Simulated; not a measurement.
Sr2CrSbO6: reading a single point

```
CELL_PARAMETERS angstrom
0.00000 3.98895 3.98895
3.98895 0.00000 3.98895
3.98895 3.98895 0.00000
ATOMIC_POSITIONS crystal
Cr 0.00000 0.00000 0.00000
Sb 0.50000 0.50000 0.50000
Sr 0.25000 0.25000 0.25000
Sr 0.75000 0.75000 0.75000
O 0.74819 0.25181 0.25181
O 0.25181 0.74819 0.74819
O 0.25181 0.74819 0.25181
O 0.74819 0.25181 0.74819
O 0.25181 0.25181 0.74819
O 0.74819 0.74819 0.25181
```

Single point with r2SCAN, with U_eff = 5.78 eV on Cr d (all-electron-ortho-atomic projectors), collinear spin. Cutoff 500 eV, PAW datasets, 5×5×5 Γ-centred k mesh, fermi-dirac filling (width 0.0504 eV).

Magnetic state (reached from a saved solution, and it need not be the lowest): Cr1 up.

Contacts: Sb–O at 1.98 Å: least valence density 0.80 e/Å³ and ELF 0.30 there. Cr–O at 2.01 Å: least valence density 0.51 e/Å³ and ELF 0.09 there. Sr–O at 2.82 Å: least valence density 0.13 e/Å³ and ELF 0.04 there, a closed-shell (ionic or weak) contact. These are pseudo-fields; inside the PAW spheres they differ from the all-electron ones.
Electronic structure: The gap is 2.19 eV, indirect or between spins (the least direct gap found is 2.30 eV). A semilocal functional usually gives too small a gap.
Stress: The pressure is -4.3 GPa (compression positive), so with the atoms held at these fractions the cell would first shrink.
Forces: The largest is on O5 (and as large on other atoms): 0.16 eV/Å, components (0.16, 0.00, 0.00). It makes 0° with the line to a nearest neighbour, Sb2 at 1.98 Å, pointing towards it.

Origin: a known structure type with other elements, at an estimated volume, so it need not be a known compound. 

The run behind this (10 atoms in its input) took 84 s of wall time on 2 threads (processor not recorded). The program was a development build.
